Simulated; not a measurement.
## Run, Ni2GeIrS4

The input, for the program (plane waves, PAW):

```yaml
crystal:
  lattice:
    - [-0.013605, 5.296314, 0.069199]
    - [5.223918, -0.013605, -0.03263]
    - [2.637416, 2.572942, -5.191365]
  atoms:
    - { symbol: Ir, position: [0.993265, 0.005064, 0.003448], spin: 1, spin_axis: [0.4143, 0.40417, -0.81548] }
    - { symbol: S, position: [0.38365, 0.376029, 0.736453] }
    - { symbol: S, position: [0.616896, 0.126659, 0.256886] }
    - { symbol: S, position: [0.878177, 0.873542, 0.737977] }
    - { symbol: S, position: [0.12934, 0.621022, 0.257583] }
    - { symbol: Ni, position: [0.749199, 0.252511, 0.491373], spin: 2, spin_axis: [0.4143, 0.40417, -0.81548] }
    - { symbol: Ni, position: [0.2532, 0.753388, 0.494784], spin: 2, spin_axis: [0.4143, 0.40417, -0.81548] }
    - { symbol: Ge, position: [0.490338, 0.492897, 0.005561] }
kpoints:
  mp_grid: { grid: [4, 4, 4], shift: [0.5, 0.5, 0.0] }
magnetization:
  noncollinear: true
  spin_orbit: true
scf:
  occupations: { method: gaussian, width: 0.0961 }
  lower_state_search: "off"
  max_iter: 200
hamiltonian:
  pseudopotentials: { kind: paw_fr }
  xc: pbe
basis:
  ecutwfc: 420
  fft_grid_basis: typed
output:
  forces: true
  stress: true
  eigenvalues: true
  bader: true
  populations: true
  elf: true
  write_potential: true
  volumetric_format: npy
  dos:
    e_range: [-12, 8]
    de: 0.05
    projected: { site_lists: { Ge: [Ge], Ir: [Ir], Ni: [Ni], S: [S] } }
    method: { smearing: { sigma: 0.1, scheme: gaussian } }
checkpoint:
  read: saved_state
```

The saved state is an earlier solution for the same cell, perhaps on another mesh. The state carries no moments; the state need not be the lowest.

Output (shortened):

```
Warning: output.stress: scf.convergence.dr2_threshold = 1e-7 eV (the SCF's general default) is looser than the 8e-10 eV advised for a printed stress (1e-10 eV for each atom of the cell: 8).
Pseudopotentials: kind: paw_fr
Pseudopotential: Ir, paw_fr, valence charge 17, recommended cutoff 420 eV (normal), Ir.paw#standard-fr
Pseudopotential: S, paw_fr, valence charge 6, recommended cutoff 420 eV (normal), S.paw#standard-fr
Pseudopotential: Ni, paw_fr, valence charge 18, recommended cutoff 420 eV (normal), Ni.paw#standard-fr
Pseudopotential: Ge, paw_fr, valence charge 14, recommended cutoff 420 eV (normal), Ge.paw#standard-fr
Functional definition: PBE
  exchange = pbe_x(kappa = kappa, mu = beta*pi^2/3)
  correlation = pbe_c(beta = beta)
Crystal: 8 atoms, lattice volume = 144.107 Å³
Basis set: ecut = 420 eV, 2829 PW (Γ), exchange–correlation on 72×72×90 points (8 copies of the dense FFT grid, shifted against one another)
Bands: 110, of which v1, the nominal top of the filled ones, is band 91 counted from 1 (90 counted from 0)
Symmetry: 1 space group operations
Magnetic group: BNS 1.1 (UNI 1), of the structure as read, at distance tolerance 5.2e-5 Å
k-points: 64
Initial density: read from a saved state, or passed on in memory by an earlier SCF of this step, an earlier step, the calling program or the single point that the run made first
Starting moments: Σ|m| = 5 μB on 3 of 8 sites; this step starts from the density that it was given
Functional: x = pbe(κ = 0.804, μ = 0.2195), c = pbe(β = 0.0667)
Magnetization: |M| = 0.0000 μB,  M = (+0.0000, +0.0000,  0.0000) μB
Absolute magnetization: 0.0000 μB (∫|m|, with the PAW one-centre terms)
  site 0: m = (+0.0000, +0.0000,  0.0000) μB, |m| = 0.0000 μB  (R = 0.95 Å)
  site 1: m = (+0.0000, +0.0000,  0.0000) μB, |m| = 0.0000 μB  (R = 0.93 Å)
  site 2: m = (+0.0000,  0.0000, +0.0000) μB, |m| = 0.0000 μB  (R = 0.90 Å)
  site 3: m = (+0.0000, +0.0000,  0.0000) μB, |m| = 0.0000 μB  (R = 0.93 Å)
  site 4: m = ( 0.0000, +0.0000, +0.0000) μB, |m| = 0.0000 μB  (R = 0.91 Å)
  site 5: m = (+0.0000,  0.0000, +0.0000) μB, |m| = 0.0000 μB  (R = 0.90 Å)
  site 6: m = ( 0.0000, +0.0000,  0.0000) μB, |m| = 0.0000 μB  (R = 0.91 Å)
  site 7: m = ( 0.0000, +0.0000, +0.0000) μB, |m| = 0.0000 μB  (R = 0.92 Å)
Free energy (F): -31551.7789 eV
Harris-Foulkes:  -31551.7789 eV  (|F-HF|=5.37e-9)
Internal energy: -31551.7502 eV  (E = F + TS)
E sigma→0 (E₀):  -31551.7645 eV
Entropy (-TS):   -0.0287 eV (-3.583 meV/atom)
Fermi energy:    10.2123 eV
--- Per-component energies (eV) ---
  E_band       = -1263.4197
  E_kinetic    = 1729.2268
  E_local      = -14567.2854  (includes V_loc(G=0)·N_el)
  E_nonlocal   = 1880.2459
  E_hartree    = 6126.5347
  E_xc         = -898.0160
  E_vxc        = -928.7246  (∫ρ·V_xc dr)
  E_paw        = -16940.0724  (= ΣΔE_a)
  E_vpaw       = -1629.9596  (= ΣTr[D̂ρ^β])
  E_aug_tail   = 0.0013  (compensation charges beyond the density's cutoff)
  E_ewald      = -8882.3852
  E_smearing   = -0.0287  (= −TS)
--- Forces (eV/Å), atoms counted from 1 ---
  atom   1  Ir    -0.2564     0.0564     0.0835
  atom   2  S     -0.4297    -0.4872     0.5507
  atom   3  S     -0.8030     0.5555    -0.8257
  atom   4  S      0.5214     0.4561     0.3515
  atom   5  S      0.4252    -0.8744    -0.5443
  atom   6  Ni     0.1638     0.2879    -0.0769
  atom   7  Ni     0.0352     0.0058    -0.1367
  atom   8  Ge     0.3433    -0.0001     0.5980
--- Stress (GPa, compression-positive) ---
       -0.9149      -0.3919      -0.0793
       -0.3919      -1.0723      -1.1560
       -0.0793      -1.1560      -1.3558
  P = ⅓ Tr σ = -1.1143 GPa (-11.143 kbar)
--- Löwdin populations: 8 sites ---
  site symbol       q [e]
     0     Ir     16.5566
     1      S      6.2173
     2      S      6.2065
     3      S      6.2457
     4      S      6.2138
     5     Ni     17.4507
     6     Ni     17.4497
     7     Ge     13.6203
  spilling = 0.0114 (of n_electrons = 91.0000)
--- Bader charges: 8 sites ---
  site symbol  charge [e]  shift [e]  m_x [muB]  m_y [muB]  m_z [muB]
     0     Ir      0.3130     0.0085     0.0000     0.0000     0.0000
     1      S     -0.5812     0.0020     0.0000     0.0000     0.0000
     2      S     -0.6128     0.0010     0.0000     0.0000     0.0000
     3      S     -0.5840     0.0023     0.0000     0.0000     0.0000
     4      S     -0.5859     0.0017     0.0000     0.0000     0.0000
     5     Ni      0.4669     0.0001     0.0000     0.0000     0.0000
     6     Ni      0.4663     0.0000     0.0000     0.0000     0.0000
     7     Ge      1.1177     0.0015     0.0000     0.0000     0.0000
```

Origin: a cell with a point defect, so it need not be a known compound. Caveats: the SCF threshold is loose for a stress; the k mesh is coarse if the cell is a metal.

Time and hardware: the run behind this (8 atoms in its input) took 2.2 min of wall time on 4 threads (processor not recorded). The program was a development build.
